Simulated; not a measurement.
input.yaml

```yaml
crystal:
  lattice:
    - [3.5996229545, 0.0, 0.0]
    - [-1.7998114772, 3.1173649227, 0.0]
    - [0.0, 0.0, 11.552437037]
  atoms:
    - { symbol: La, position: [0.0, 0.0, 1.0] }
    - { symbol: La, position: [0.0, 0.0, 0.5] }
    - { symbol: La, position: [0.3333333333, 0.6666666667, 0.75] }
    - { symbol: La, position: [0.6666666667, 0.3333333333, 0.25] }
hamiltonian:
  xc: lda
  pseudopotentials:
    kind: paw
    paw:
      La: "pseudopotentials/La.paw"
basis:
  ecutwfc: 420
  fft_grid_basis: typed
kpoints:
  mp_grid: { grid: [13, 13, 4], shift: [0, 0, 0] }
magnetization:
  spin_polarized: false
scf:
  occupations: { method: fermi_dirac, width: 0.1 }
```

Terminal output

```
Warning: the record states the generating functional pbe (its physics header spells it `PBE`), which answers neither for hamiltonian.xc's functional nor for the lda family's — results may be inconsistent (PPs are generated against a specific XC)
Engine: dft, x86_64-unknown-linux-gnu
Pseudopotentials: kind: paw
Pseudopotential: La, paw, valence charge 11, recommended cutoff 420 eV (normal) 
Functional definition: SPW92
  exchange = slater_x
  correlation = pw_c
Crystal: 4 atoms, lattice volume = 129.634 Å³
Basis set: ecut = 420 eV, 2487 PW (Γ)
Bands: 27, of which v1, the nominal top of the filled ones, is band 22 counted from 1 (21 counted from 0)
Symmetry: 24 space group operations
Space group: P63/mmc (ITA 194), of the structure as read, at distance tolerance 5.1e-5 Å
k-points: 63 of 676
Non-local potential: La, projectors of the file, l = 0: 3, l = 1: 2, l = 2: 2, l = 3: 3
PAW form: soft (Blöchl's): semilocal exchange-correlation on the pseudo side does not see the compensation charge
PAW frozen core: La, regenerated for the run's functional, and the local potential with it (the file was generated under x = pbe(κ = 0.804, μ = 0.2195149727645171), c = pbe(β = 0.06672455060314922))
PAW one-centre angular grid: La, 590 points (default); XC on 64 Gauss nodes
Initial density: superposition of atomic densities (neutral atoms: chi_scale 0, normalization atom), corrected by the library's trained network
Initial wavefunctions: pseudopotential atomic-orbital guess
Functional: x = slater, c = lda
SCF iter   1: F=—  HF=-24304.712877 eV  |F-HF|=—  |Δ(HF+E_count)|=         —  Δρ=6.41e-3  dr2=4.91e-2  ethr=1.77e-3  ⟨swp⟩=5.3  Hψ=17598  notcnv=0
automatic band count: the SCF goes on with 32 bands, as 27 were too few: the levels above may hold too much charge
SCF iter   2: F=—  HF=-24304.700705 eV  |F-HF|=—  |Δ(HF+E_count)|=   1.22e-2  Δρ=3.53e-3  dr2=1.70e-2  ethr=1.12e-4  ⟨swp⟩=3.4  Hψ=4980  notcnv=0
SCF iter   3: F=—  HF=-24304.697329 eV  |F-HF|=—  |Δ(HF+E_count)|=   3.38e-3  Δρ=7.73e-4  dr2=1.11e-3  ethr=3.85e-5  ⟨swp⟩=3.1  Hψ=3146  notcnv=0
SCF iter   4: F=—  HF=-24304.697100 eV  |F-HF|=—  |Δ(HF+E_count)|=   2.29e-4  Δρ=1.20e-4  dr2=1.78e-5  ethr=2.53e-6  ⟨swp⟩=1.5  Hψ=2136  notcnv=0
SCF iter   5: F=—  HF=-24304.697102 eV  |F-HF|=—  |Δ(HF+E_count)|=   2.12e-6  Δρ=3.37e-5  dr2=3.45e-6  ethr=4.04e-8  ⟨swp⟩=2.2  Hψ=3498  notcnv=0
SCF iter   6: F=—  HF=-24304.697101 eV  |F-HF|=—  |Δ(HF+E_count)|=   4.32e-7  Δρ=9.00e-6  dr2=1.58e-7  ethr=7.83e-9  ⟨swp⟩=2.0  Hψ=2592  notcnv=0
SCF iter   7: F=-24304.697101 eV  HF=-24304.697101 eV  |F-HF|=2.49e-9  |Δ(HF+E_count)|=   1.33e-8  Δρ=1.82e-6  dr2=6.02e-9  ethr=2.27e-10  ⟨swp⟩=2.0  Hψ=3666  notcnv=0
SCF 1 converged in 7 iterations: F = -24304.697101 eV  dr2 = 6.02e-9
SCF converged after 7 iterations
Free energy (F): -24304.697101 eV
Harris-Foulkes:  -24304.697101 eV  (|F-HF|=2.49e-9)
Internal energy: -24304.502561 eV  (E = F + TS)
E sigma→0 (E₀):  -24304.599831 eV
Entropy (-TS):   -0.194540 eV (-48.635 meV/atom)
Fermi energy:    12.638709 eV
--- Per-component energies (eV) ---
  E_band       = -104.745875
  E_kinetic    = 781.695918
  E_local      = -1168.006134  (includes V_loc(G=0)·N_el)
  E_nonlocal   = 395.657161
  E_hartree    = 373.338847
  E_xc         = -557.211280
  E_vxc        = -594.699803  (∫ρ·V_xc dr)
  E_paw        = -20974.623803  (= ΣΔE_a)
  E_vpaw       = -266.069578  (= ΣTr[D̂ρ^β])
  E_aug_tail   = -0.000001  (compensation charges beyond the density's cutoff)
  E_ewald      = -3156.644133
  E_core_change = 1.290865  (= ΣΔE_core)
  E_smearing   = -0.194540  (= −TS)
  E_closure    = 0.000000  (closes the sum)
  Σ components = -24304.697101   (vs F -24304.697101, Δ=0.00e0)
```

Time and hardware: a run of the calculation behind this (4 atoms in its input) took 3.2 s of wall time on 4 threads (processor not recorded). The program was a development build.
